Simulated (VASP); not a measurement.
The system is Ga2SbAs.

```
As Ga Sb
1.0
     4.37303    0.00000    0.00000
     0.00000    4.37303    0.00000
     0.00000    0.00000    6.17159
As Ga Sb
1 2 1
Direct
  0.00000 0.00000 0.00000
  0.00000 0.50000 0.76568
  0.50000 0.00000 0.23432
  0.50000 0.50000 0.50000
```

The cell was built by a generator and needn't be a form met in nature.

The cell isn't the ideal one: hydrostatic strain +4.7%.

Base run:

| Item | Value |
| --- | --- |
| Program | VASP 6.6.1 |
| Functional | PBE |
| Potentials or basis | VASP PAW PBE potentials, release 64 (As, Ga_d, Sb) |
| Cutoff | 520 eV |
| k mesh | 6 × 6 × 4 |
| Occupations | fermi-dirac, width 0.02 eV |
| Spin | no spin polarisation |

Its results: band gap on the k mesh none (metal or under the smearing width); pressure -3.8 GPa; largest force 0.023 eV/Å.

Task: The run is repeated on the same cell with these changes: functional from PBE to r2SCAN; further incar settings from ALGO = Fast; EDIFF = 1e-07; NBANDS = 26 to ALGO = Normal; EDIFF = 1e-06; NBANDS = 26. What comes out?

Result: Band gap on the k mesh none (metal or under the smearing width); pressure -6.0 GPa; largest force 0.003 eV/Å.

Caveats: the PAW data sets were made with another functional, which shifts forces and pressure a little (some runs).

Wall time of the runs with 4 atoms in the input: PBE single point, 61 s; r2SCAN single point, 2.8 min. They ran on one MPI rank of Intel Xeon Platinum 8488C (Sapphire Rapids). Launch command: `mpirun -np 1 vasp_std > vasp.out`. Each time covers all that its run computed. The hosts were shared with other jobs, which can slow a run.
